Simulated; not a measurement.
**ZrH2 (fluorite): a single-point run**

Aim: a sound single-point run of ZrH2 (fluorite). The structure is shown as the input types it.

Program: an electronic-structure code. Level of theory: DFT PBE, scalar-relativistic, plane waves, PAW. These are calculated values, not measurements.

2 further runs of the same task are left out: 2 set aside as unsound or not needed.

## (1) The structure to begin with

It takes space group Fm-3m (No. 225, cubic). The conventional cell has a = 4.809 Å, b = 4.809 Å, c = 4.809 Å, α = 90.00°, β = 90.00°, γ = 90.00°. Around Zr (site symmetry m-3m) lie 8 H at 2.08 Å. H (site symmetry -43m) is surrounded by 4 Zr at 2.08 Å.

Coordinates:

```
CELL_PARAMETERS angstrom
0.00000 2.40445 2.40445
2.40445 0.00000 2.40445
2.40445 2.40445 0.00000
ATOMIC_POSITIONS crystal
Zr 0.00000 0.00000 0.00000
H 0.25000 0.25000 0.25000
H 0.75000 0.75000 0.75000
```

## (2) The run

input.yaml

```yaml
crystal:
  lattice:
    - [0.0, 2.4044520248, 2.4044520248]
    - [2.4044520248, 0.0, 2.4044520248]
    - [2.4044520248, 2.4044520248, 0.0]
  atoms:
    - { symbol: Zr, position: [0.0, 0.0, 0.0] }
    - { symbol: H, position: [0.25, 0.25, 0.25] }
    - { symbol: H, position: [0.75, 0.75, 0.75] }
basis:
  ecutwfc: 420
  ecutrho_ratio: 4
kpoints:
  mp_grid: { grid: [8, 8, 8] }
hamiltonian:
  xc: pbe
scf:
  occupations: { method: fixed }
  max_iter: 100
output:
  forces: true
  stress: true
```

On the command line:

```console
$ dft run input.yaml --threads 4 --pin off --max-ram 6144MiB --backend cpu --events-out ev --progress --plain --runs-dir out
```

Q: Will this input give a usable result? If not, why, and what should change?

The run converged and reported no error, with warnings (band overlap at count, metallic iterate, unresolved pair at count). Its log warns: «a fill by count may have filled part of one level: at k-index 4 the highest filled band, 12.602371 eV, and the lowest empty band, 12.602371 eV, stand 0.000e0 eV apart ...»

In the input, scf.occupations.method is fixed; scf.occupations.width is missing. The risk: fixed occupations where they can't hold. It still converged here, which does not make the setting sound.

To check: set scf.occupations.method to gaussian and scf.occupations.width to 0.05.

Two timed runs behind this (inputs of 3 atoms) took 0.3 s of wall time each, on 4 threads of Intel Xeon Platinum 8488C (Sapphire Rapids). For example: PBE single point, 0.3 s. The hosts were shared with other jobs. The program was a development build.
